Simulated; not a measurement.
# Charge transition levels of Sc started on an Al site in wurtzite AlN

Supercell of 96 atoms (a = 9.341 Å, b = 10.787 Å, c = 9.967 Å, α = 90.00°, β = 90.00°, γ = 90.00°), the single k point (¼, ¼, ¼) without its symmetry partners, the program with PAW and plane waves, without spin–orbit coupling. Each charge state was relaxed with PBEsol; other functionals are single points on PBEsol atoms; where several starts ran, each row takes the lowest. The valence top and gap of the host come from its small cell on a dense mesh, with the band extrema sought between the mesh points, lined up by the mean potential. Energies hold the monopole and alignment terms (assumed dielectric constant 8.5) and put the Fermi level at the host's valence top.

PBEsol (host gap 4.09 eV):

| charge | energy less that of q = +1 (eV) | moment (μB) | nearest atoms to the placed atom or the middle of the vacant sites (Å) |
| --- | --- | --- | --- |
| +1* | 0.000 | 0.8 | N 2.03, N 2.03, N 2.04, N 2.07 |
| 0 | -0.353 | 0 (no spin) | N 2.03, N 2.03, N 2.03, N 2.07 |
| −1* | 4.416 | 1.0 | N 2.05, N 2.05, N 2.12, N 2.12 |

(1) Where do the PBEsol transition levels lie? A level (q/q′) is [E(q′) − E(q)]/(q − q′).

HSE06 (host gap 5.54 eV):

| charge | energy less that of q = 0 (eV) | moment (μB) | nearest atoms to the placed atom or the middle of the vacant sites (Å) |
| --- | --- | --- | --- |
| 0 | 0.000 | 0 (no spin) | N 2.03, N 2.03, N 2.03, N 2.07 |
| −1 | 5.738 | 1.0 | N 2.05, N 2.05, N 2.12, N 2.12 |

(2) Where do the HSE06 transition levels lie? A level (q/q′) is [E(q′) − E(q)]/(q − q′).

(3) By HSE06 the formation energies against the elements at the valence top are 0.00 eV (q = 0), 5.74 eV (q = −1). Which of these states is stable with the Fermi level 4.16 eV above the valence top?

* the charge sits partly or wholly in a band of the host, so this cell can't place a level with this state, and a match or miss with it says little.

A level within a few tenths of an eV of an edge may be shallow, or near the edge only because that functional's gap is too small. A cell of this size at one k point can't place a shallow carrier.

Semilocal functionals tend to spread a hole or an electron that a hybrid traps, and a hybrid on PBEsol atoms lacks the distortion that traps it.

By PBEsol the host's top filled band at this k point lies 0.20 eV below the valence top and its lowest empty band 0.77 eV above the conduction edge. A charge in those bands shifts the levels by as much, and the point-charge term doesn't apply to it.

A level outside the gap means that one of its two charge states isn't stable for a Fermi level in the gap, in this cell.

## Answers

(1) Among the charges computed, from the valence top: (+1/0) at -0.35 eV (with a starred state), below the gap; (0/−1) at 4.77 eV (with a starred state), above the gap.

(2) Among the charges computed, from the valence top: (0/−1) at 5.74 eV, above the gap.

(3) E(q) + q·E_F gives 0.00 eV (q = 0), 1.58 eV (q = −1), so q = 0 (charges beyond the list could lie lower).

Wall time of the runs, where recorded: PBEsol single point (3 runs), 0.7 to 31 s each on 7 to 8 threads, plus one NVIDIA GB300 GPU for one of the runs; HSE06 single point (6 runs), 8 s to 19 min each on 7 to 8 threads, plus one NVIDIA GB300 GPU for 2 of the runs; PBEsol relaxation (3 runs, 96 atoms), 1.8 to 5 min each on 7 threads. They ran on 7 to 8 threads of Arm Neoverse V2 (where recorded), plus one NVIDIA GB300 GPU for 3 of the runs. Launch command of the longest: `dft run in.yaml --threads 7 --pin off --max-ram 26600MiB --runs-dir r --events-out ev --progress --plain`. The times give a sense of scale, and aren't a controlled comparison. Some machines were shared, and the program was a development build.
